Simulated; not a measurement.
# Σ11 (332) boundary in bcc Ta with Cu (substitutional): structure and resistance

How much does the Σ11 (332) boundary in bcc Ta with Cu (substitutional) reflect electrons?

Program: an electronic-structure code. Level of theory: plane-wave DFT, PBE, PAW files; relaxation of a bicrystal slab with its lowest layers held; PAW set soft_1, in the first sound run; inputs show where later runs differ. Results are calculated unless marked as measured.

### 1. Set-up

The cell holds 27 atoms: 26 Ta and 1 Cu. Cell: a = 4.671 Å, b = 5.477 Å, c = 30.011 Å, α = 90.0°, β = 90.0°, γ = 90.0°. It derives from Ta. built on the (3 3 2) plane; 2 overlapping atoms removed and the grains opened by 0 Å. Vacuum lies along c.

### 2. Relaxing the bicrystal

The boundary is built by mirroring the lower grain in the boundary plane and removing any atoms that overlap; then the Cu is put in at the boundary. A thin bicrystal slab is relaxed first, with the lowest layers held and the upper grain free to shift and open.

input.yaml

```yaml
crystal:
  lattice:
    - [4.6705251426, 0.0, 0.0]
    - [0.0, 5.4766761838, 0.0]
    - [0.0, 0.0, 30.0109202606]
  atoms:
    - { symbol: Ta, position: [0.0, 0.2727272727, 0.1666060206] }
    - { symbol: Ta, position: [0.5, 1.0, 0.1900677523] }
    - { symbol: Ta, position: [0.0, 0.7272727272, 0.2135294839] }
    - { symbol: Ta, position: [0.5, 0.4545454545, 0.2369912156] }
    - { symbol: Ta, position: [0.0, 0.1818181818, 0.2604529472] }
    - { symbol: Ta, position: [0.5, 0.9090909091, 0.2839146789] }
    - { symbol: Ta, position: [0.0, 0.6363636363, 0.3073764105] }
    - { symbol: Ta, position: [0.5, 0.3636363636, 0.3308381422] }
    - { symbol: Ta, position: [0.0, 0.0909090909, 0.3542998738] }
    - { symbol: Ta, position: [0.5, 0.8181818182, 0.3777616055] }
    - { symbol: Ta, position: [0.0, 0.5454545454, 0.4012233372] }
    - { symbol: Ta, position: [0.5, 0.2727272727, 0.4246850688] }
    - { symbol: Cu, position: [0.0, 0.0, 0.4481468005] }
    - { symbol: Ta, position: [0.0, 0.5454545454, 0.4950702638] }
    - { symbol: Ta, position: [0.5, 0.8181818182, 0.5185319954] }
    - { symbol: Ta, position: [0.0, 0.0909090909, 0.5419937271] }
    - { symbol: Ta, position: [0.5, 0.3636363636, 0.5654554587] }
    - { symbol: Ta, position: [0.0, 0.6363636363, 0.5889171904] }
    - { symbol: Ta, position: [0.5, 0.9090909091, 0.612378922] }
    - { symbol: Ta, position: [0.0, 0.1818181818, 0.6358406537] }
    - { symbol: Ta, position: [0.5, 0.4545454545, 0.6593023853] }
    - { symbol: Ta, position: [0.0, 0.7272727272, 0.682764117] }
    - { symbol: Ta, position: [0.5, 1.0, 0.7062258486] }
    - { symbol: Ta, position: [0.0, 0.2727272727, 0.7296875803] }
    - { symbol: Ta, position: [0.5, 0.5454545454, 0.7531493119] }
    - { symbol: Ta, position: [0.0, 0.8181818181, 0.7766110436] }
    - { symbol: Ta, position: [0.5, 0.0909090909, 0.8000727752] }
kpoints:
  mp_grid: { grid: [5, 5, 1] }
hamiltonian:
  xc: pbe
  pseudopotentials: { kind: paw, paw: { folder: soft_1 } }
scf:
  occupations: { method: fermi_dirac, width: 0.1 }
relax:
  f_tol: 0.03
  max_steps: 80
  constraints: [{ sites: [0, 1, 2, 3, 4] }]
```

Command:

```
> dft run input.yaml --threads 4 --pin off --max-ram 15360MiB --backend cpu --events-out ev --progress --plain --runs-dir out
```

Numbers of over 12 decimals in the logs are rounded to 6 here.

Log:

```text
Engine: dft, aarch64-unknown-linux-gnu
Pseudopotentials: kind: paw
Pseudopotential: Ta, paw, valence charge 13, recommended cutoff 420 eV (normal), soft_1/Ta.paw
Pseudopotential: Cu, paw, valence charge 19, recommended cutoff 420 eV (normal), soft_1/Cu.paw
Functional definition: PBE
  parameter kappa = 0.804
  parameter beta = 0.066725
  exchange = pbe_x(kappa = kappa, mu = beta*pi^2/3)
  correlation = pbe_c(beta = beta)
Crystal: 27 atoms, lattice volume = 767.648 Å³
Basis set: ecut = 420 eV, 14945 PW (Γ), exchange–correlation on 64×80×432 points (8 copies of the dense FFT grid, shifted against one another)
Bands: 215, of which v1, the nominal top of the filled ones, is band 179 counted from 1 (178 counted from 0)
Symmetry: 2 space group operations
Space group: Pm (ITA 6), of the structure as read, at distance tolerance 9.2e-5 Å
k-points: 9 of 25 (time reversal used)
Non-local potential: Ta, projectors of the file, l = 0: 3, l = 1: 2, l = 2: 2, l = 3: 1
Non-local potential: Cu, projectors of the file, l = 0: 3, l = 1: 2, l = 2: 3, l = 3: 1
PAW form: soft (Blöchl's): semilocal exchange-correlation on the pseudo side does not see the compensation charge
PAW one-centre angular grid: Ta, 590 points (default); XC on 64 Gauss nodes
PAW one-centre angular grid: Cu, 590 points (default); XC on 64 Gauss nodes
Initial density: superposition of atomic densities (neutral atoms: chi_scale 0, normalization atom)
Initial wavefunctions: pseudopotential atomic-orbital guess
Functional: x = pbe(κ = 0.804, μ = 0.219515), c = pbe(β = 0.066725)
SCF iter   1: F=—  HF=-264903.947084 eV  |F-HF|=—  |Δ(HF+E_count)|=         —  Δρ=3.01e-1  dr2=1.05e3  ethr=3.10e-3  ⟨swp⟩=10.1  Hψ=9465  notcnv=0
preconditioner: auto → LDOS  [metal: Δε(μ)=0.007 eV  Ē_g=4.226 eV  σ=0.100 eV  W_gap=0.02  n_scr=176 (ndim 8)  ℏωp=15.9 eV  f_vac=0.278  D(μ)=23.13/eV (n_scr^D=168)  β→1.0]
SCF iter   2: F=—  HF=-264894.957857 eV  |F-HF|=—  |Δ(HF+E_count)|=    8.99e0  Δρ=1.02e-1  dr2=8.59e2  ethr=3.10e-3  ⟨swp⟩=16.1  Hψ=13999  notcnv=0  defer=19
SCF iter   3: F=—  HF=-264897.956564 eV  |F-HF|=—  |Δ(HF+E_count)|=    3.00e0  Δρ=1.23e-1  dr2=1.32e2  ethr=3.10e-3  ⟨swp⟩=14.2  Hψ=8102  notcnv=0  defer=20
SCF iter   4: F=—  HF=-264880.413775 eV  |F-HF|=—  |Δ(HF+E_count)|=    1.75e1  Δρ=5.85e-2  dr2=3.97e1  ethr=3.10e-3  ⟨swp⟩=9.6  Hψ=7533  notcnv=0  defer=13
SCF iter   5: F=—  HF=-264877.629711 eV  |F-HF|=—  |Δ(HF+E_count)|=    2.78e0  Δρ=2.53e-2  dr2=1.41e1  ethr=3.10e-3  ⟨swp⟩=3.0  Hψ=3187  notcnv=0  defer=8
SCF iter   6: F=—  HF=-264877.095281 eV  |F-HF|=—  |Δ(HF+E_count)|=   5.34e-1  Δρ=1.77e-2  dr2=2.71e0  ethr=3.10e-3  ⟨swp⟩=2.9  Hψ=3013  notcnv=0  defer=7
SCF iter   7: F=—  HF=-264876.959743 eV  |F-HF|=—  |Δ(HF+E_count)|=   1.36e-1  Δρ=9.50e-3  dr2=8.58e-1  ethr=7.59e-4  ⟨swp⟩=3.4  Hψ=3256  notcnv=0  defer=9
SCF iter   8: F=—  HF=-264876.900073 eV  |F-HF|=—  |Δ(HF+E_count)|=   5.97e-2  Δρ=4.06e-3  dr2=2.06e-1  ethr=2.40e-4  ⟨swp⟩=2.8  Hψ=2805  notcnv=0  defer=8
SCF iter   9: F=—  HF=-264876.887685 eV  |F-HF|=—  |Δ(HF+E_count)|=   1.24e-2  Δρ=6.45e-4  dr2=3.39e-3  ethr=5.76e-5  ⟨swp⟩=2.2  Hψ=3547  notcnv=0  defer=7
SCF iter  10: F=—  HF=-264876.888422 eV  |F-HF|=—  |Δ(HF+E_count)|=   7.37e-4  Δρ=8.95e-5  dr2=7.94e-5  ethr=9.49e-7  ⟨swp⟩=2.4  Hψ=2743  notcnv=0  defer=7
SCF iter  11: F=—  HF=-264876.888565 eV  |F-HF|=—  |Δ(HF+E_count)|=   1.43e-4  Δρ=9.64e-5  dr2=5.98e-5  ethr=6.30e-9  ⟨swp⟩=6.2  Hψ=7049  notcnv=0
SCF iter  12: F=-264876.888559 eV  HF=-264876.888567 eV  |F-HF|=8.21e-6  |Δ(HF+E_count)|=   1.54e-6  Δρ=3.40e-5  dr2=1.10e-5  ethr=6.30e-9  ⟨swp⟩=2.0  Hψ=7230  notcnv=0
SCF 1 converged in 12 iterations: F = -264876.888559 eV  dr2 = 1.10e-5
  greatest PAW one-centre occupation: 0.999 electrons in one spin orbital (limit 2), on the Cu atom at site 12 (counted from 0), in its partial waves of l = 0
relax step   1: F+E_penalty+E_count = -264876.88855853 eV  Δ(F+E_penalty+E_count) = +0.000e0 eV  max|allowed force component| = 1.866e0 eV/Å  Δτ_max = 0.0000 Å  (12 SCF iters, dr2 threshold 2.25e-5 eV, accepted)
Initial density: handed on by an earlier stage of this run
Initial wavefunctions: those handed on with the density
iter 1 solved again at ethr=2.08e-3 eV; its pass at ethr=3.10e-3 eV (dr2=7.43e0 eV) is discarded
SCF iter   1: F=—  HF=-264878.125950 eV  |F-HF|=—  |Δ(HF+E_count)|=         —  Δρ=1.10e-2  dr2=7.82e0  ethr=2.08e-3  ⟨swp⟩=2.0  Hψ=6793  notcnv=0  defer=8
preconditioner: auto → LDOS  [metal: Δε(μ)=0.009 eV  Ē_g=3.764 eV  σ=0.100 eV  W_gap=0.02  n_scr=176 (ndim 8)  ℏωp=15.9 eV  f_vac=0.287  D(μ)=34.88/eV (n_scr^D=306)  β→1.0]
SCF iter   2: F=—  HF=-264877.812558 eV  |F-HF|=—  |Δ(HF+E_count)|=   3.13e-1  Δρ=5.27e-3  dr2=7.13e-1  ethr=2.08e-3  ⟨swp⟩=3.2  Hψ=2563  notcnv=0  defer=9
SCF iter   3: F=—  HF=-264877.790825 eV  |F-HF|=—  |Δ(HF+E_count)|=   2.17e-2  Δρ=5.53e-3  dr2=2.04e-1  ethr=2.00e-4  ⟨swp⟩=2.6  Hψ=3878  notcnv=0  defer=11
SCF iter   4: F=—  HF=-264877.764357 eV  |F-HF|=—  |Δ(HF+E_count)|=   2.65e-2  Δρ=2.41e-3  dr2=3.45e-2  ethr=5.73e-5  ⟨swp⟩=2.6  Hψ=4054  notcnv=0  defer=9
SCF iter   5: F=—  HF=-264877.760804 eV  |F-HF|=—  |Δ(HF+E_count)|=   3.55e-3  Δρ=2.60e-4  dr2=1.30e-3  ethr=9.68e-6  ⟨swp⟩=2.2  Hψ=3606  notcnv=0  defer=8
SCF iter   6: F=—  HF=-264877.760911 eV  |F-HF|=—  |Δ(HF+E_count)|=   1.07e-4  Δρ=1.45e-4  dr2=1.84e-4  ethr=3.65e-7  ⟨swp⟩=2.0  Hψ=2583  notcnv=0  defer=8
SCF iter   7: F=-264877.760952 eV  HF=-264877.760964 eV  |F-HF|=1.29e-5  |Δ(HF+E_count)|=   5.33e-5  Δρ=4.16e-5  dr2=2.58e-5  ethr=2.80e-8  ⟨swp⟩=3.0  Hψ=6829  notcnv=0
SCF 2 converged in 7 iterations: F = -264877.760952 eV  dr2 = 2.58e-5
relax step   2: F+E_penalty+E_count = -264877.76095152 eV  Δ(F+E_penalty+E_count) = -8.724e-1 eV  max|allowed force component| = 8.112e-1 eV/Å  Δτ_max = 0.1949 Å  (7 SCF iters, dr2 threshold 1.00e-4 eV, accepted)
SCF iter   1: F=—  HF=-264878.575059 eV  |F-HF|=—  |Δ(HF+E_count)|=         —  Δρ=1.07e-2  dr2=1.24e1  ethr=3.10e-3  ⟨swp⟩=7.2  Hψ=3949  notcnv=0  defer=12
preconditioner: auto → LDOS  [metal: Δε(μ)=0.006 eV  Ē_g=3.776 eV  σ=0.100 eV  W_gap=0.01  n_scr=176 (ndim 8)  ℏωp=15.9 eV  f_vac=0.290  D(μ)=35.52/eV (n_scr^D=310)  β→1.0]
SCF iter   2: F=—  HF=-264878.313076 eV  |F-HF|=—  |Δ(HF+E_count)|=   2.62e-1  Δρ=4.24e-3  dr2=4.51e-1  ethr=3.10e-3  ⟨swp⟩=2.6  Hψ=2315  notcnv=0  defer=7
SCF iter   3: F=—  HF=-264878.331822 eV  |F-HF|=—  |Δ(HF+E_count)|=   1.87e-2  Δρ=7.12e-3  dr2=2.96e-1  ethr=1.26e-4  ⟨swp⟩=2.3  Hψ=3891  notcnv=0  defer=8
SCF iter   4: F=—  HF=-264878.288433 eV  |F-HF|=—  |Δ(HF+E_count)|=   4.34e-2  Δρ=2.62e-3  dr2=3.50e-2  ethr=8.28e-5  ⟨swp⟩=2.0  Hψ=4054  notcnv=0  defer=7
SCF iter   5: F=—  HF=-264878.284430 eV  |F-HF|=—  |Δ(HF+E_count)|=   4.00e-3  Δρ=2.41e-4  dr2=1.16e-3  ethr=9.82e-6  ⟨swp⟩=2.0  Hψ=3619  notcnv=0  defer=7
SCF iter   6: F=—  HF=-264878.284497 eV  |F-HF|=—  |Δ(HF+E_count)|=   6.68e-5  Δρ=1.32e-4  dr2=1.46e-4  ethr=3.24e-7  ⟨swp⟩=2.0  Hψ=2613  notcnv=0  defer=7
SCF iter   7: F=-264878.284488 eV  HF=-264878.284500 eV  |F-HF|=1.16e-5  |Δ(HF+E_count)|=   2.72e-6  Δρ=2.93e-5  dr2=2.04e-5  ethr=1.15e-8  ⟨swp⟩=3.0  Hψ=6799  notcnv=0
SCF 3 converged in 7 iterations: F = -264878.284488 eV  dr2 = 2.04e-5
relax step   3: F+E_penalty+E_count = -264878.28448793 eV  Δ(F+E_penalty+E_count) = -5.235e-1 eV  max|allowed force component| = 7.039e-1 eV/Å  Δτ_max = 0.1946 Å  (7 SCF iters, dr2 threshold 4.11e-5 eV, accepted)
[...]
relax step   4: F+E_penalty+E_count = -264878.65139505 eV  Δ(F+E_penalty+E_count) = -3.669e-1 eV  max|allowed force component| = 2.831e-1 eV/Å  Δτ_max = 0.1927 Å  (7 SCF iters, dr2 threshold 9.37e-5 eV, accepted)
[...]
relax step   5: F+E_penalty+E_count = -264878.85721866 eV  Δ(F+E_penalty+E_count) = -2.058e-1 eV  max|allowed force component| = 5.253e-1 eV/Å  Δτ_max = 0.1674 Å  (9 SCF iters, dr2 threshold 1.30e-5 eV, accepted)
[...]
relax step   6: F+E_penalty+E_count = -264879.04213352 eV  Δ(F+E_penalty+E_count) = -1.849e-1 eV  max|allowed force component| = 1.661e-1 eV/Å  Δτ_max = 0.1952 Å  (8 SCF iters, dr2 threshold 4.46e-5 eV, accepted)
[...]
relax step   7: F+E_penalty+E_count = -264879.08755753 eV  Δ(F+E_penalty+E_count) = -4.542e-2 eV  max|allowed force component| = 1.564e-1 eV/Å  Δτ_max = 0.2000 Å  (9 SCF iters, dr2 threshold 2.76e-6 eV, accepted)
[...]
relax step   8: F+E_penalty+E_count = -264879.09491474 eV  Δ(F+E_penalty+E_count) = -7.357e-3 eV  max|allowed force component| = 6.207e-2 eV/Å  Δτ_max = 0.0412 Å  (6 SCF iters, dr2 threshold 2.44e-6 eV, accepted)
SCF iter   1: F=—  HF=-264879.095779 eV  |F-HF|=—  |Δ(HF+E_count)|=         —  Δρ=7.15e-4  dr2=1.43e-2  ethr=1.78e-4  ⟨swp⟩=2.6  Hψ=2808  notcnv=0  defer=10
preconditioner: auto → LDOS  [metal: Δε(μ)=0.013 eV  Ē_g=3.877 eV  σ=0.100 eV  W_gap=0.03  n_scr=176 (ndim 8)  ℏωp=15.9 eV  f_vac=0.310  D(μ)=33.20/eV (n_scr^D=286)  β→1.0]
SCF iter   2: F=—  HF=-264879.095236 eV  |F-HF|=—  |Δ(HF+E_count)|=   5.43e-4  Δρ=2.35e-4  dr2=1.01e-3  ethr=4.02e-6  ⟨swp⟩=2.0  Hψ=2486  notcnv=0  defer=10
SCF iter   3: F=—  HF=-264879.095191 eV  |F-HF|=—  |Δ(HF+E_count)|=   4.50e-5  Δρ=1.79e-4  dr2=2.67e-4  ethr=2.83e-7  ⟨swp⟩=2.0  Hψ=3532  notcnv=0  defer=10
SCF iter   4: F=—  HF=-264879.095146 eV  |F-HF|=—  |Δ(HF+E_count)|=   4.47e-5  Δρ=8.99e-5  dr2=4.97e-5  ethr=7.49e-8  ⟨swp⟩=2.0  Hψ=3609  notcnv=0  defer=10
SCF iter   5: F=—  HF=-264879.095899 eV  |F-HF|=—  |Δ(HF+E_count)|=   7.52e-4  Δρ=1.45e-5  dr2=2.52e-6  ethr=1.39e-8  ⟨swp⟩=2.0  Hψ=3586  notcnv=0  defer=10
SCF iter   6: F=—  HF=-264879.095898 eV  |F-HF|=—  |Δ(HF+E_count)|=   5.41e-7  Δρ=6.47e-6  dr2=6.00e-7  ethr=7.06e-10  ⟨swp⟩=2.2  Hψ=3487  notcnv=0  defer=10
SCF iter   7: F=-264879.095898 eV  HF=-264879.095898 eV  |F-HF|=9.08e-9  |Δ(HF+E_count)|=   2.50e-9  Δρ=1.73e-6  dr2=6.60e-8  ethr=2.80e-11  ⟨swp⟩=3.4  Hψ=7530  notcnv=0
SCF 9 converged in 7 iterations: F = -264879.095898 eV  dr2 = 6.60e-8
relax step   9: F+E_penalty+E_count = -264879.09589799 eV  Δ(F+E_penalty+E_count) = -9.832e-4 eV  max|allowed force component| = 2.878e-2 eV/Å  Δτ_max = 0.0164 Å  (7 SCF iters, accepted)
SCF converged after 7 iterations
Free energy (F): -264879.095898 eV
Harris-Foulkes:  -264879.095898 eV  (|F-HF|=9.08e-9)
Internal energy: -264878.001335 eV  (E = F + TS)
E sigma→0 (E₀):  -264878.548616 eV
Entropy (-TS):   -1.094563 eV (-40.539 meV/atom)
Fermi energy:    10.294635 eV
--- Per-component energies (eV) ---
  E_band       = -6049.480419
  E_kinetic    = 10468.256389
  E_local      = -330785.388181  (includes V_loc(G=0)·N_el)
  E_nonlocal   = 595.628254
  E_hartree    = 161611.475726
  E_xc         = -8406.097813
  E_vxc        = -6143.020892  (∫ρ·V_xc dr)
  E_paw        = -217727.816272  (= ΣΔE_a)
  E_vpaw       = -3407.875065  (= ΣTr[D̂ρ^β])
  E_aug_tail   = 0.003444  (compensation charges beyond the density's cutoff)
  E_ewald      = 119365.937119
  E_smearing   = -1.094563  (= −TS)
  E_closure    = -0.000000  (closes the sum)
  Σ components = -264879.095898   (vs F -264879.095898, Δ=0.00e0)
--- Forces (eV/Å), atoms counted from 1 ---
  atom   1  Ta     0.00000000    -0.23089677     1.93879630
  atom   2  Ta     0.00000000    -0.07306784     0.33708424
  atom   3  Ta    -0.00000000     0.57482806    -0.37046586
  atom   4  Ta    -0.00000000    -0.41257306    -1.02884716
  atom   5  Ta    -0.00000000     0.15350468    -0.88278720
  atom   6  Ta     0.00000000    -0.00092174     0.00527615
  atom   7  Ta     0.00000000     0.00800297    -0.00334807
  atom   8  Ta     0.00000000    -0.01173171    -0.00217832
  atom   9  Ta    -0.00000000    -0.01740297     0.00410795
  atom  10  Ta     0.00000000     0.02266898    -0.01328893
  atom  11  Ta     0.00000000    -0.00506411     0.02877632
  atom  12  Ta     0.00000000    -0.01108389     0.00290091
  atom  13  Cu    -0.00000000     0.01004088    -0.00047439
  atom  14  Ta    -0.00000000     0.00429388    -0.02726001
  atom  15  Ta     0.00000000    -0.00054103     0.00696379
  atom  16  Ta    -0.00000000     0.00021868     0.00717957
  atom  17  Ta     0.00000000     0.01304557    -0.01960293
  atom  18  Ta     0.00000000    -0.01148034     0.00915855
  atom  19  Ta    -0.00000000    -0.01042895     0.00443081
  atom  20  Ta     0.00000000     0.00318036    -0.00592008
  atom  21  Ta     0.00000000    -0.00134958    -0.00393659
  atom  22  Ta     0.00000000     0.00027102     0.00923616
  atom  23  Ta     0.00000000     0.00208542    -0.00639814
  atom  24  Ta    -0.00000000     0.00321511     0.00421093
  atom  25  Ta     0.00000000    -0.00040794     0.00529111
  atom  26  Ta    -0.00000000    -0.00407039     0.00791337
  atom  27  Ta     0.00000000    -0.00443295    -0.00677873
  max |Σ_I F_I| component: 9.77e-5 eV/Å
--- Relaxed structure (9 steps of the walk, 9 accepted, 0 SCFs on fresh bases) ---
  F+E_penalty+E_count = -264879.09589799 eV   max|allowed force component| = 2.878e-2 eV/Å
  atoms:
    - { symbol: Ta, position: [0.0, 0.272727, 0.166606] }
    - { symbol: Ta, position: [0.500000, 1.0, 0.190068] }
    - { symbol: Ta, position: [0.0, 0.727273, 0.213529] }
    - { symbol: Ta, position: [0.500000, 0.454545, 0.236991] }
    - { symbol: Ta, position: [0.0, 0.181818, 0.260453] }
    - { symbol: Ta, position: [0.500000, 0.913193, 0.283896] }
    - { symbol: Ta, position: [-1.2797895012375135e-18, 0.635424, 0.305582] }
    - { symbol: Ta, position: [0.500000, 0.361842, 0.334233] }
    - { symbol: Ta, position: [-1.7711378015168944e-18, 0.082475, 0.351817] }
    - { symbol: Ta, position: [0.500000, 0.823452, 0.383530] }
    - { symbol: Ta, position: [-5.671731704903262e-18, 0.537085, 0.393273] }
    - { symbol: Ta, position: [0.500000, 0.287138, 0.436302] }
    - { symbol: Cu, position: [-8.105529254467608e-18, -0.00880767, 0.436785] }
    - { symbol: Ta, position: [-1.0723694536868923e-17, 0.529992, 0.480038] }
    - { symbol: Ta, position: [0.500000, 0.819978, 0.488833] }
    - { symbol: Ta, position: [-1.4400187962542898e-17, 0.076076, 0.521808] }
    - { symbol: Ta, position: [0.500000, 0.354991, 0.539711] }
    - { symbol: Ta, position: [-1.5481906098696832e-17, 0.630382, 0.567215] }
    - { symbol: Ta, position: [0.500000, 0.904686, 0.588852] }
    - { symbol: Ta, position: [-1.5422010349645144e-17, 0.175874, 0.614223] }
    - { symbol: Ta, position: [0.500000, 0.447778, 0.636741] }
    - { symbol: Ta, position: [-1.5815286540722563e-17, 0.719108, 0.660595] }
    - { symbol: Ta, position: [0.500000, 0.994030, 0.682336] }
    - { symbol: Ta, position: [-1.2777967972664328e-17, 0.258541, 0.711776] }
    - { symbol: Ta, position: [0.500000, 0.552221, 0.730176] }
    - { symbol: Ta, position: [-1.7185091491941838e-17, 0.795263, 0.752522] }
    - { symbol: Ta, position: [0.500000, 0.078229, 0.768762] }
```

Run time: 9.1 min. Hardware: 4 threads of Arm Neoverse V1, shared host; peak memory 3.4 GiB.

The steps of the relaxation:

```tsv
step	energy less that of the first step (eV)	largest force component (eV/Å)
1	0.0000	1.8658
2	-0.8724	0.8112
3	-1.3959	0.7039
4	-1.7628	0.2831
5	-1.9687	0.5253
6	-2.1536	0.1661
7	-2.1990	0.1564
8	-2.2064	0.0621
9	-2.2073	0.0288
```

The run keeps the 2 symmetry operations that it works with, so distortions that break them were not tested.

The atoms that moved most (Å):

```tsv
atom	dx	dy	dz	length
Ta27	0.000	-0.069	-0.940	0.942
Ta15	0.000	0.010	-0.891	0.891
Ta17	0.000	-0.047	-0.773	0.774
Ta26	0.000	-0.126	-0.723	0.734
Ta23	0.000	-0.033	-0.717	0.718
Ta19	0.000	-0.024	-0.706	0.706
Ta25	0.000	0.037	-0.689	0.690
Ta21	0.000	-0.037	-0.677	0.678
```

This step gave:

```
free energy             : -264879.0959 eV
energy at zero smearing : -264878.5486 eV
Fermi energy            : 10.29 eV
```

The largest force component on a free atom ends at 0.029 eV/Å, under the tolerance of 0.03, after 9 steps.

(Continued in part 2 of 2.)

[Logs are printed without paths, hosts, clocks, repeated set-up lines and the standing remarks that a program may print on its own settings, such as how far it seeks lower states.]

[Hosts, paths, dates, database ids (printed as entryN), source tags and the programs' standing remarks are cut or masked in the printed files.]
